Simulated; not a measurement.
Theory: DFT PBE, scalar-relativistic, plane waves, PAW. Settings: cutoff 420 eV, Γ-centred meshes spaced at most about 0.3 Å⁻¹, and about 0.25 Å⁻¹ or finer for metals (2π included), Gaussian smearing. No spin polarisation.

Temperature and zero-point effects are left out.

Two relaxed structures of Li3Ge2:

A. Space group P6/mmm (No. 191), hexagonal, a = 5.142 Å, c = 5.057 Å. Li is surrounded by 4 Li at 2.57 Å and 4 Ge at 2.87 Å; around Ge lie 2 Ge at 2.49–2.57 Å and 6 Li at 2.87 Å.

B. Space group P-3m1 (No. 164), trigonal, a = 3.215 Å, c = 11.233 Å. Li on a site of symmetry -3m has 12 Li at 3.17–3.22 Å; around Li on a site of symmetry 3m lie 3 Ge at 2.79 Å and 9 Li at 3.17–3.22 Å; around Ge lie 3 Ge at 2.68 Å, 3 Li at 2.79 Å and 6 Ge at 3.22 Å.

Problem. Which form is favoured at zero pressure, and by what margin per atom?

Solution. B is lower, by 156 meV/atom. A has space group P6/mmm (No. 191), 23.2 Å³/atom and no gap on its mesh; B has space group P-3m1 (No. 164), 20.1 Å³/atom and no gap. Counting Ge atoms around Li (those within 1.25 times the shortest such distance or 1.15 times the sum of covalent radii; a plus sign parts nearer from farther groups; the shortest distance is added where it is long for a bond; a slash parts the counts of unlike sites), A has Li 4 and B has Li 3/6+6 from 5.0 Å. A holds Ge–Ge chains (shortest 2.49 Å); in B the shortest Ge–Ge distance is 2.68 Å, near bonding range too. The denser one is the lower, and pressure would at first widen the difference. Both come from invented guesses.

Cells relaxed within their symmetry can be saddle points.
